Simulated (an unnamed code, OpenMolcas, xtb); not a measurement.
Errors in the dipole moment

6 molecules; the dipole moment in D, computed less measured. Shapes, held fixed at every level: PBE0-D4/def2-TZVP. No vibrational averaging. Dipoles are compared by magnitude; molecules under 1 D, whose direction can flip, are left out. Programs: unnamed code, OpenMolcas 26.06, xtb 6.7.1. A level may come from different programs for different species; with the same settings they agree closely. Measured values: NIST CCCBDB.

Levels: A = GFN1-xTB; B = SVWN5/6-311+G**; C = revPBE/6-311+G**; D = B3LYP/6-311+G**.

| molecule | measured | A | B | C | D |
| --- | --- | --- | --- | --- | --- |
| PF3 (phosphorus trifluoride) | 1.03 | +0.51 | +0.21 | +0.12 | +0.37 |
| CHCl3 (chloroform) | 1.01 | +0.41 | +0.14 | +0.12 | +0.16 |
| SiH2Cl2 (dichlorosilane (DCS)) | 1.13 | +0.17 | +0.40 | +0.32 | +0.44 |
| SO2F2 (sulfuryl fluoride) | 1.12 | +0.18 | -0.22 | -0.20 | -0.18 |
| C2H2Cl2 (SMILES Cl/C=C\Cl) | 1.90 | +0.32 | -0.14 | -0.16 | -0.04 |
| C3H3N (SMILES C=CC#N) | 3.87 | -0.11 | +0.14 | +0.04 | +0.17 |

(1) Sum up the errors.

Answers

(1) 
```json
{"level": "GFN1-xTB", "kind": "semi-empirical", "mean error": "+0.247", "mean absolute error": "0.283", "worst case": "PF3"}
{"level": "SVWN5/6-311+G**", "kind": "LDA", "mean error": "+0.088", "mean absolute error": "0.208", "worst case": "SiH2Cl2"}
{"level": "revPBE/6-311+G**", "kind": "GGA", "mean error": "+0.040", "mean absolute error": "0.160", "worst case": "SiH2Cl2"}
{"level": "B3LYP/6-311+G**", "kind": "global hybrid", "mean error": "+0.153", "mean absolute error": "0.227", "worst case": "SiH2Cl2"}
```

On this set revPBE/6-311+G** has the smallest mean absolute error and GFN1-xTB the largest. GFN1-xTB is too high in 5 of 6; SVWN5/6-311+G** is too high in 4 of 6; revPBE/6-311+G** is too high in 4 of 6; B3LYP/6-311+G** is too high in 4 of 6. The set is small.

Timing: 127 timed runs behind this, on 1 to 2 threads of various AMD EPYC, Arm Neoverse and Intel Xeon processors (where recorded). Of these: PBE0-D4/def2-TZVP vibrational analysis in the unnamed code (3 runs, 4 to 5 atoms), 10 to 25 s each on 2 threads. Each time covers all that its run computed. Some hosts were shared, and the unnamed code was a development build.
